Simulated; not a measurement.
Competing defect configurations in zincblende InP, charge 0

Calculated with an electronic-structure code (density functional theory, PAW, plane waves); no spin–orbit coupling unless a column names it. Supercell In30Y2P32, charge 0, a = 11.756 Å, b = 11.756 Å, c = 11.756 Å, α = 90.00°, β = 90.00°, γ = 90.00°, the single k point (¼, ¼, ¼) without its symmetry partners. All starts hold the same atoms, so total energies compare directly. Each was relaxed with PBEsol in a fixed cell; other functionals are single points on PBEsol atoms.

Starts (places in fractions of the cell):
- start 1: Y started on an In site and Y started on an In site, 4.16 Å apart on the ideal sites at (0.500, 0.500, 0.500; 0.250, 0.250, 0.500)
- start 2: Y started on an In site and Y started on an In site, 7.20 Å apart on the ideal sites at (0.500, 0.500, 0.500; 0.250, 0.250, 0.000)
- start 3: Y started on an In site and Y started on an In site, 10.18 Å apart on the ideal sites at (0.500, 0.500, 0.500; 0.000, 0.000, 0.000)
- start 4: Y started on an In site and Y started on an In site, 5.88 Å apart on the ideal sites at (0.500, 0.500, 0.500; 0.000, 0.500, 0.500)

Which start is likely to end lowest, and by about how much?

PBEsol: start 1, by 0.10 eV over the next; HSE06: start 1, by 0.07 eV over the next.

```tsv
start	PBEsol energy above the lowest (eV)	HSE06 energy above the lowest (eV)	moment (μB; PBEsol, HSE06)	nearest atoms at the end (Å)
start 1	0.00	0.00	0 (no spin)	P 2.64, P 2.66, P 2.66, P 2.67
start 2	0.11	0.08	0 (no spin)	P 2.65, P 2.66, P 2.66, P 2.68
start 3	0.11	0.08	0 (no spin)	P 2.66, P 2.66, P 2.66, P 2.67
start 4	0.10	0.07	0 (no spin)	P 2.66, P 2.66, P 2.66, P 2.68
```

The functionals agree on the lowest. By HSE06 the Boltzmann weight of the second against the lowest is about 0.4 at 1000 K, before site counts and vibrations. In start 4 the two lie half a cell apart, so each meets a partner on both sides. By HSE06, against the pair started farthest apart (start 3), the nearest (start 1) lies 0.08 eV lower; the far pair isn't yet free of its partner and images.

Nearest atoms count from the first placed atom, else from the first vacant site. Each end is a point of small forces, not tested as a minimum, and a lower structure may exist that no start reached.

Wall times with 64 atoms in the input: PBEsol relaxation (4 runs), 4.4 to 6.4 s each; HSE06 single point (4 runs), 26 to 28 s each. They ran on one NVIDIA GB200 GPU, with 8 threads of Arm Neoverse V2. Launch command: `dft run in.yaml --threads 8 --pin off --max-ram 118750MiB --runs-dir r --events-out ev --progress --plain --backend cuda --devices 0, --max-vram 170GiB`. The times give a sense of scale, and aren't a controlled comparison. The hosts were shared with other jobs. The program was a development build.
